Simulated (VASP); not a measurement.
# TePb (Fm-3m) in VASP: further runs, part 2 of 2

VASP 6.6.1. The steps go on from the part before.

### Step 3. Single point, PBE0

POSCAR

```
TePb
1.0
    0.0000000000      3.2310000000      3.2310000000
    3.2310000000      0.0000000000      3.2310000000
    3.2310000000      3.2310000000      0.0000000000
Pb Te
1 1
Direct
    0.0000000000      0.0000000000      0.0000000000
    0.5000000000      0.5000000000      0.5000000000
```

INCAR.step1

```
PREC = Accurate ; ENCUT = 520
EDIFF = 1E-5 ; ISMEAR = -1
SIGMA = 0.05 ; LREAL = False
LASPH = True ; NELM = 60
ALGO = Normal ; ISIF = 2
LWAVE = True ; LCHARG = False
NBANDS = 17 ; GGA = PE
KPAR = 2
```

INCAR.step2

```
PREC = Accurate ; ENCUT = 520
EDIFF = 1E-6 ; ISMEAR = -1
SIGMA = 0.05 ; LREAL = False
LASPH = True ; NELM = 60
ALGO = Normal ; ISIF = 2
LWAVE = False ; LCHARG = False
GGA = PE ; LHFCALC = True
AEXX = 0.25 ; PRECFOCK = Normal
NBANDS = 17 ; ISTART = 1
KPAR = 2
```

KPOINTS

```
regular mesh
0
Gamma
  6 6 6
```

Potentials or basis: VASP PAW PBE potentials, release 64 (Pb_d, Te).

Launch:

```sh
$ cat potpaw_PBE.64/Pb_d/POTCAR potpaw_PBE.64/Te/POTCAR > POTCAR
$ cp INCAR.step1 INCAR
$ mpirun -np 2 vasp_std > vasp.out
$ cp INCAR.step2 INCAR
$ mpirun -np 2 vasp_std > vasp.out
```

OUTCAR:

```text
PREC = Accurate
   ENCUT = 520
   EDIFF = 1E-6
   ISMEAR = -1
   LREAL = False
   LASPH = True
   NELM = 60
   ISIF = 2
   GGA = PE
   LHFCALC = True
   AEXX = 0.25
   PRECFOCK = Normal
   ISTART = 1

 ion  position               nearest neighbor table
   1  0.000  0.000  0.000-   2 3.23   2 3.23   2 3.23   2 3.23   2 3.23   2 3.23
   2  0.500  0.500  0.500-   1 3.23   1 3.23   1 3.23   1 3.23   1 3.23   1 3.23

  LATTYP: Found a face centered cubic cell.
 ALAT       =     6.4620000000

  Lattice vectors:

 A1 = (   0.0000000000,   3.2310000000,   3.2310000000)
 A2 = (   3.2310000000,   0.0000000000,   3.2310000000)
 A3 = (   3.2310000000,   3.2310000000,   0.0000000000)

Analysis of symmetry for initial positions (statically):
=====================================================================
 Subroutine PRICEL returns:
 Original cell was already a primitive cell.

 Routine SETGRP: Setting up the symmetry group for a
 face centered cubic supercell.

 Subroutine GETGRP returns: Found 48 space group operations
 (whereof 48 operations were pure point group operations)
 out of a pool of 48 trial point group operations.

The static configuration has the point symmetry O_h .

Analysis of symmetry for dynamics (positions and initial velocities):
=====================================================================
 Subroutine PRICEL returns:
 Original cell was already a primitive cell.

 Routine SETGRP: Setting up the symmetry group for a
 face centered cubic supercell.

 Subroutine GETGRP returns: Found 48 space group operations
 (whereof 48 operations were pure point group operations)
 out of a pool of 48 trial point group operations.

The dynamic configuration has the point symmetry O_h .

 Subroutine INISYM returns: Found 48 space group operations
 (whereof 48 operations are pure point group operations),
 and found     1 'primitive' translations

----------------------------------------------------------------------------------------

                                     Primitive cell

  volume of cell :      67.4592

  direct lattice vectors                    reciprocal lattice vectors
     0.000000000  3.231000000  3.231000000    -0.154750851  0.154750851  0.154750851
     3.231000000  0.000000000  3.231000000     0.154750851 -0.154750851  0.154750851
     3.231000000  3.231000000  0.000000000     0.154750851  0.154750851 -0.154750851

  length of vectors
     4.569324020  4.569324020  4.569324020     0.268036337  0.268036337  0.268036337

  position of ions in fractional coordinates (direct lattice)
     0.000000000  0.000000000  0.000000000
     0.500000000  0.500000000  0.500000000

  ion indices of the primitive-cell ions
   primitive index   ion index
                 1           1
                 2           2

----------------------------------------------------------------------------------------

 KPOINTS: regular mesh

Automatic generation of k-mesh.
 Grid dimensions read from file:
 generate k-points for:    6    6    6

 Generating k-lattice:

  Cartesian coordinates                     Fractional coordinates (reciprocal lattice)
    -0.025791809  0.025791809  0.025791809     0.166666667  0.000000000  0.000000000
     0.025791809 -0.025791809  0.025791809     0.000000000  0.166666667  0.000000000
     0.025791809  0.025791809 -0.025791809     0.000000000  0.000000000  0.166666667

  Length of vectors
     0.044672723  0.044672723  0.044672723

  Shift w.r.t. Gamma in fractional coordinates (k-lattice)
     0.000000000  0.000000000  0.000000000

 Subroutine IBZKPT returns following result:
 ===========================================

 Found     16 irreducible k-points:

 Following reciprocal coordinates:
            Coordinates               Weight
  0.000000  0.000000  0.000000      1.000000
  0.166667  0.000000  0.000000      8.000000
  0.333333  0.000000  0.000000      8.000000
  0.500000  0.000000  0.000000      4.000000
  0.166667  0.166667  0.000000      6.000000
  0.333333  0.166667  0.000000     24.000000
[... 8 lines left out ...]
 -0.333333  0.333333  0.166667     24.000000
 -0.333333  0.500000  0.166667     12.000000
   k-points           NKPTS =     16   k-points in BZ     NKDIM =    216   number of bands    NBANDS=     17
   number of dos      NEDOS =    301   number of ions     NIONS =      2
   total plane-waves  NPLWV =  46656
   dimension x,y,z NGX =    36 NGY =   36 NGZ =   36
   dimension x,y,z NGXF=    72 NGYF=   72 NGZF=   72
   ions per type =               1   1
   NGX,Y,Z   is equivalent  to a cutoff of  13.10, 13.10, 13.10 a.u.
   NGXF,Y,Z  is equivalent  to a cutoff of  26.20, 26.20, 26.20 a.u.
 SYSTEM =  unknown system
   PREC   = accura    normal or accurate (medium, high low for compatibility)
   ISTART =      1    job   : 0-new  1-cont  2-samecut
   ICHARG =      0    charge: 1-file 2-atom 10-const
   ISPIN  =      1    spin polarized calculation?
   LNONCOLLINEAR =      F non collinear calculations
   LSORBIT =      F    spin-orbit coupling
   LASPH  =      T    aspherical Exc in radial PAW
   ENCUT  =  520.0 eV  38.22 Ry    6.18 a.u.   8.50  8.50  8.50*2*pi/ulx,y,z
   NELM   =     60;   NELMIN=  2; NELMDL=  0     # of ELM steps
   EDIFF  = 0.1E-05   stopping-criterion for ELM
   LREAL  =      F    real-space projection
   EDIFFG = 0.1E-04   stopping-criterion for IOM
   NSW    =      0    number of steps for IOM
   IBRION =     -1    ionic relax: 0-MD 1-quasi-New 2-CG
   NFREE  =      0    steps in history (QN), initial steepest desc. (CG)
   ISIF   =      2    stress and relaxation
   ISYM   =      3    0-nonsym 1-usesym 2-fastsym
   POTIM  = 0.5000    time-step for ionic-motion
   TEBEG  =    0.0;   TEEND  =   0.0 temperature during run
   PSTRESS=    0.0 pullay stress
   NELECT =      20.0000    total number of electrons
   NUPDOWN=      -1.0000    fix difference up-down
   EMIN   =  10.00;   EMAX   =-10.00  energy-range for DOS
   EFERMI =   0.00;   METHOD = LEGACY
   ISMEAR =    -1;   SIGMA  =   0.05  broadening in eV -4-tet -1-fermi 0-gaus
   EFERMI_NEDOS =   21; number of points for ismear=-14 and -15
   IALGO  =     38    algorithm
   IMIX   =      1    mixing-type and parameters
     AMIX     =   0.40;   BMIX     =  1.00
     AMIX_MAG =   1.60;   BMIX_MAG =  1.00
  volume/ion in A,a.u.               =      33.73       227.62
  Fermi-wavevector in a.u.,A,eV,Ry     =   1.091619  2.062861 16.213147  1.191633
  Thomas-Fermi vector in A             =   2.227868
   LORBIT       =      0    0 simple, 1 ext, 2 COOP (PROOUT), +10 PAW based schemes
   GGA     = PE    functional components
   LHFCALC =     T    Hartree Fock is set to
   PRECFOCK=normal    Normal, Fast or Accurate (Low or Medium for compatibility)
   ENCUT4O =  -1.0   cutoff for four orbital integrals eV
   NKREDX  =     1    reduce k-point grid by
   NKREDY  =     1    reduce k-point grid by
   NKREDZ  =     1    reduce k-point grid by
   AEXX    =    0.2500 exact exchange contribution
   HFSCREEN=    0.0000 screening length (either q_TF or 0.3 A-1)
   HFSCREENC=   0.0000 screening length for correlation (either q_TF or 0.3 A-1)
   ENCUTFOCK=  -1.0 apply spherical cutoff to Coloumb kernel
   IVDW    =     0    specifies the selected vdW correction
   LEPSILON=     F    determine dielectric tensor
   LRPA    =     F    only Hartree local field effects (RPA)
 non-spin polarized calculation
  energy-cutoff  :      520.00
  volume of cell :       67.46
 maximum number of plane-waves:      1853
 NGX is ok and might be reduce to    36

 number of electron      20.0000003 magnetization

 Free energy of the ion-electron system (eV)
  ---------------------------------------------------
  ext. energy  EPLUGINS =         0.00000000
  ---------------------------------------------------
  free energy    TOTEN  =        -9.96381643 eV

  energy without entropy =       -9.96381643  energy(sigma->0) =       -9.96381643

 E-fermi :   5.8990     XC(G=0):  -7.3722

 val. band max:        5.0730315454   @ k =   0.5000   0.0000   0.0000
 cond. band min:       6.7238130976   @ k =   0.5000   0.0000   0.0000
 fundamental gap:      1.6507815522
 Fermi energy:         5.8989739030

 k-point     1 :       0.0000    0.0000    0.0000
  band No.  band energies     occupation
      1     -13.6199      2.00000
      2     -13.6199      2.00000
      3     -13.6014      2.00000
      4     -13.6014      2.00000
      5     -13.6014      2.00000
      6      -8.3447      2.00000
[... 297 lines left out ...]
      4     -13.5851      2.00000
      5     -13.5757      2.00000
      6      -6.3267      2.00000
[... 9 lines left out ...]
     16      17.2924      0.00000
     17      18.1840      0.00000

------------------------ aborting loop because EDIFF is reached ----------------------------------------

  FORCE on cell =-STRESS in cart. coord.  units (eV):
  Direction    XX          YY          ZZ          XY          YZ          ZX
  --------------------------------------------------------------------------------------
  -------------------------------------------------------------------------------------
  Total        0.4049669      0.4049669      0.4049669     -0.0000000     -0.0000000     -0.0000000
  in kB        9.6180991      9.6180991      9.6180991     -0.0000000     -0.0000000     -0.0000000
  external PRESSURE =       9.6180991 kB  Pullay stress =       0.0000000 kB

 VOLUME and BASIS-vectors are now :
 -----------------------------------------------------------------------------
  energy-cutoff  :      520.00
  volume of cell :       67.46
      direct lattice vectors                 reciprocal lattice vectors
     0.000000000  3.231000000  3.231000000    -0.154750851  0.154750851  0.154750851
     3.231000000  0.000000000  3.231000000     0.154750851 -0.154750851  0.154750851
     3.231000000  3.231000000  0.000000000     0.154750851  0.154750851 -0.154750851

 POSITION                                       TOTAL-FORCE (eV/Angst)
 -----------------------------------------------------------------------------------
      0.00000      0.00000      0.00000         0.000000     -0.000000     -0.000000
      3.23100      3.23100      3.23100        -0.000000      0.000000      0.000000
 -----------------------------------------------------------------------------------
    total drift:                               -0.000000      0.000000     -0.000000

  FREE ENERGIE OF THE ION-ELECTRON SYSTEM (eV)
  ---------------------------------------------------
  free  energy   TOTEN  =        -9.9638164298 eV

  energy  without entropy=       -9.9638164254  energy(sigma->0) =       -9.96381643
```

Run time: 50 min. Hardware: 2 MPI ranks of Intel Xeon Platinum 8488C (Sapphire Rapids), shared host; peak memory 0.24 GiB.

What came out:

| Property | Result |
| --- | --- |
| Free energy | -9.9638 eV |
| Pressure | 1.0 GPa |
| Band gap on the k mesh | 1.65 eV |

Levels at points of the mesh, in eV from the valence-band top:
```tsv
k point	band 8	band 9	band 10	band 11	band 12	band 13
(0.00, 0.00, 0.00)	-1.66	-1.66	-1.66	5.42	5.42	5.42
(0.50, 0.00, 0.00)	-1.15	-1.15	0.00	1.65	2.22	2.22
(0.50, 0.50, 0.00)	-5.23	-3.30	-3.30	4.31	6.95	6.95
```

Caveat: the PAW data sets were made with another functional, which shifts forces and pressure a little; spin-orbit coupling is left out, which moves the levels of the heavy elements.

### Step 4. Single point, PBE0

POSCAR is that of step 3.

INCAR.step1

```
SYSTEM = TePb
PREC = Accurate
ENCUT = 520
EDIFF = 1E-5
ISMEAR = -1
SIGMA = 0.05
LREAL = .FALSE.
LASPH = .TRUE.
NELM = 60
ALGO = Normal
ISIF = 2
LWAVE = .TRUE.
LCHARG = .FALSE.
GGA = PE
NBANDS = 17
```

INCAR.step2

```
SYSTEM = TePb
PREC = Accurate
ENCUT = 520
EDIFF = 1E-6
ISMEAR = -1
SIGMA = 0.05
LREAL = .FALSE.
LASPH = .TRUE.
NELM = 60
ALGO = Normal
ISIF = 2
LWAVE = .FALSE.
LCHARG = .FALSE.
GGA = PE
LHFCALC = .TRUE.
AEXX = 0.25
PRECFOCK = Normal
ISTART = 1
NBANDS = 17
```

KPOINTS

```
regular mesh
0
G
  4 4 4
  0 0 0
```

Launch:

```sh
$ cat potpaw_PBE.64/Pb_d/POTCAR potpaw_PBE.64/Te/POTCAR > POTCAR
$ cp INCAR.step1 INCAR
$ mpirun -np 1 vasp_std > vasp.out
$ cp INCAR.step2 INCAR
$ mpirun -np 1 vasp_std > vasp.out
```

Wall time 16 min (1 thread of AMD EPYC 7R13 (Zen 3), shared host); peak memory 0.19 GiB.

The run converged. Its results:

```yaml
Free_energy: -9.9980 eV
Pressure: 0.9 GPa
Band_gap_on_the_k_mesh: 1.72 eV
```

Levels at points of the mesh, in eV from the valence-band top:
```csv
k point,band 6,band 7,band 8,band 9,band 10,band 11,band 12,band 13,band 14,band 15
"(0.00, 0.00, 0.00)",-13.37,-5.98,-1.63,-1.63,-1.63,5.47,5.47,5.47,7.05,7.05
"(0.50, 0.00, 0.00)",-11.77,-9.50,-1.13,-1.13,0.00,1.72,2.30,2.30,9.84,10.74
"(0.50, 0.50, 0.00)",-11.48,-7.94,-5.18,-3.25,-3.25,4.36,7.00,7.00,8.33,11.65
```

Caveat: the k points lie up to 0.42 Å⁻¹ apart; the PAW data sets were made with another functional, which shifts forces and pressure a little; spin-orbit coupling is left out, which moves the levels of the heavy elements.

### Step 5. Single point, BHLYP

This run uses another cell than the first one, of 34.40 Å³/atom.

POSCAR

```
TePb
1.0
    0.0000000000      3.2523979746      3.2523979746
    3.2523979746      0.0000000000      3.2523979746
    3.2523979746      3.2523979746      0.0000000000
Pb Te
1 1
Direct
    0.0000000000      0.0000000000      0.0000000000
    0.5000000000      0.5000000000      0.5000000000
```

INCAR.step1

```
PREC = Accurate
ENCUT = 520
EDIFF = 1E-5
ISMEAR = -1
SIGMA = 0.05
LREAL = F
LASPH = T
NELM = 60
ALGO = Normal
ISIF = 2
LWAVE = T
LCHARG = F
NBANDS = 17
GGA = PE
```

INCAR.step2

```
PREC = Accurate
ENCUT = 520
EDIFF = 1E-7
ISMEAR = -1
SIGMA = 0.05
LREAL = F
LASPH = T
NELM = 60
ALGO = Normal
ISIF = 2
LWAVE = F
LCHARG = F
GGA = B5
LHFCALC = T
AEXX = 0.5
ALDAX = 0.5
AGGAX = 0.5
AGGAC = 1.0
ALDAC = 0.0
PRECFOCK = Normal
NBANDS = 17
ISTART = 1
```

KPOINTS

```
regular mesh
0
Gamma
  4 4 4
```

Launch:

```sh
$ cat potpaw_PBE.64/Pb_d/POTCAR potpaw_PBE.64/Te/POTCAR > POTCAR
$ cp INCAR.step1 INCAR
$ mpirun -np 1 vasp_std > vasp.out
$ cp INCAR.step2 INCAR
$ mpirun -np 1 vasp_std > vasp.out
```

It took 19 min on 1 thread of AMD EPYC 7R13 (Zen 3), shared host; peak memory 0.19 GiB.

Results (log left out):

```yaml
Free_energy: -11.6344 eV
Pressure: 2.0 GPa
Band_gap_on_the_k_mesh: 2.97 eV
```

Levels at points of the mesh, in eV from the valence-band top:
| k point | band 6 | band 7 | band 8 | band 9 | band 10 | band 11 | band 12 | band 13 | band 14 | band 15 |
| --- | --- | --- | --- | --- | --- | --- | --- | --- | --- | --- |
| (0.00, 0.00, 0.00) | -14.46 | -6.51 | -1.81 | -1.81 | -1.81 | 6.83 | 6.83 | 6.83 | 8.66 | 8.66 |
| (0.50, 0.00, 0.00) | -12.78 | -10.28 | -1.29 | -1.29 | 0.00 | 2.97 | 3.49 | 3.49 | 11.63 | 12.37 |
| (0.50, 0.50, 0.00) | -12.48 | -8.60 | -5.52 | -3.50 | -3.50 | 5.93 | 8.41 | 8.41 | 9.83 | 13.34 |

Caveat: the PAW data sets were made with another functional, which shifts forces and pressure a little; spin-orbit coupling is left out, which moves the levels of the heavy elements. A k mesh can miss the band edges.

### Step 6. The runs side by side

| level | cell | k mesh | share of exact exchange | screening parameter | gap on the mesh (eV) | pressure (GPa) |
| --- | --- | --- | --- | --- | --- | --- |
| HSE06 | a = 4.569 Å, angles 60.0°, 2 atoms | 6 × 6 × 6 | 0.25 | 0.2079 1/Å | 1.08 | 0.9 |
| PBE0 | a = 4.569 Å, angles 60.0°, 2 atoms | 6 × 6 × 6 | 0.25 | - | 1.65 | 1.0 |
| PBE0 | a = 4.569 Å, angles 60.0°, 2 atoms | 4 × 4 × 4 | 0.25 | - | 1.72 | 0.9 |
| BHLYP | a = 4.600 Å, angles 60.0°, 2 atoms | 4 × 4 × 4 | 0.5 | - | 2.97 | 2.0 |

Alike in all rows: task single point; potentials or basis VASP PAW PBE potentials, release 64 (Pb_d, Te); no spin polarisation; cutoff (eV) 520; smearing fermi-dirac 0.05 eV.

Caveats: some runs use coarse meshes; the PAW data sets were made with another functional, which shifts forces and pressure a little; spin-orbit coupling is left out, which moves the levels of the heavy elements.

Total energies depend on the potentials used, so only differences within one code and one set of settings carry meaning.

### Step 7. Against experiment

Step 2. Measured gap of TePb: 0.19 eV (direct; 4.2 K; a printed reference work, monograph). This calculation gives 1.08 eV (+0.89 eV). Spin-orbit coupling on Pb, Te is left out. The value is that of HSE06 on a finite k mesh, which can miss the band edges, without temperature or zero-point motion.

Step 3. A measured gap of TePb is 0.19 eV (direct; 4.2 K; a printed reference work, monograph); the calculated 1.65 eV misses it by +1.46 eV. So large a miss can be the level of theory's own, or it may mean another phase, state or a wrong row. Spin-orbit coupling on Pb, Te is left out. The value is that of PBE0 on a finite k mesh, which can miss the band edges, without temperature or zero-point motion.
